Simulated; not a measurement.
The calculation used DFT PBE, scalar-relativistic, plane waves, PAW. All cells share a 420 eV cutoff and Γ-centred k meshes spaced about 0.3 Å⁻¹ or finer (0.25 for metals, 2π included). No spin polarisation.

All energies are static (0 K, no zero-point motion).

Two relaxed structures of Ca₂Al₃O₃:

A.

```xyz
16
Lattice="3.7430 0.0000 0.0000 0.0000 3.7430 0.0000 0.0000 0.0000 17.1375" Properties=species:S:1:pos:R:3 pbc="T T T"
Ca    1.8715    0.0000    9.8157
Ca    0.0000    1.8715    3.9497
Ca    0.0000    1.8715    7.3218
Ca    1.8715    0.0000   13.1878
Al    0.0000    0.0000    0.0000
Al    0.0000    1.8715   15.1823
Al    1.8715    1.8715    0.0000
Al    1.8715    0.0000    1.9552
Al    1.8715    0.0000    5.7455
Al    0.0000    1.8715   11.3920
O     1.8715    0.0000    7.5573
O     1.8715    1.8715    5.4283
O     0.0000    0.0000    5.4283
O     0.0000    1.8715    9.5802
O     1.8715    1.8715   11.7093
O     0.0000    0.0000   11.7093
```

B.

```xyz
8
Lattice="3.1601 0.0000 0.0000 -1.5800 2.7367 0.0000 0.0000 0.0000 12.8170" Properties=species:S:1:pos:R:3 pbc="T T T"
Ca    0.0000    1.8245    1.4325
Ca    1.5800    0.9122   11.3844
Al    0.0000    1.8245    4.3473
Al    1.5800    0.9122    8.4696
Al    0.0000    0.0000    6.4085
O     1.5800    0.9122    3.0296
O     0.0000    1.8245    9.7874
O     0.0000    0.0000    0.0000
```

Question: Which form is favoured at zero pressure, and by what margin per atom?

Answer: A is lower, by 0.40 eV/atom. A has space group P4/nmm (No. 129), 15.0 Å³/atom and no gap on its mesh; B has space group P-3m1 (No. 164), 13.9 Å³/atom and no gap. Counting O atoms around Al and Ca (those within 1.25 times the shortest such distance or 1.15 times the sum of covalent radii, 1.27 where that leaves under three; a plus sign parts nearer from farther groups; the shortest distance is added where it exceeds 1.18 times the sum of covalent radii; a slash parts the counts of unlike sites), A has Ca 4/1+8, Al 4 from 3.9 Å/5/2+8+8 from 5.4 Å and B has Ca 6, Al 3 from 2.3 Å/6 from 3.8 Å. The lower one is the more open, so pressure narrows the difference. In A, Ca on its first site has 1 O at 2.26 Å, 8 O at 2.66 Å and 4 Al at 3.08 Å; Al on a site of symmetry -4m2 is surrounded by 8 Al at 2.65–2.71 Å; around O on a site of symmetry 4mm lie 1 Al at 1.81 Å, 1 Ca at 2.26 Å and 4 Ca at 2.66 Å; 4 more sites not described. In B, around Ca lie 6 O at 2.32–2.42 Å and 1 Al at 2.91 Å; Al on a site of symmetry 3m has 3 O at 2.25 Å, 3 Al at 2.75 Å and 1 Ca at 2.91 Å; O on a site of symmetry 3m has 3 Al at 2.25 Å and 3 Ca at 2.42 Å; 2 more sites not described. Both come from trial cells of a structure search.

In P-3m1 an odd number of electrons in the primitive cell allows no gap without spin; a larger cell or a magnetic state could open one. Trial moments fell under 0.15 μB along the way in P4/nmm and P-3m1; another start might hold them. With atoms moved at random, A came back. B had no clear such test and can be a saddle point.

Wall-clock times, where recorded: PBE single point (4 runs, 8 to 16 atoms), 13 to 45 s each on one thread; PBE cell relaxation (2 runs, 8 to 16 atoms), 1.9 to 3.7 min each on one thread; PBE phonon run, 8.5 min on 3 threads. They ran on Arm Neoverse V1. Launch command of the longest: `dft run input.yaml --threads 3 --pin off --max-ram 7680MiB --backend cpu --events-out ev --progress --plain --runs-dir out`. This isn't a like-for-like benchmark. The hosts were shared with other jobs. The program was a development build.
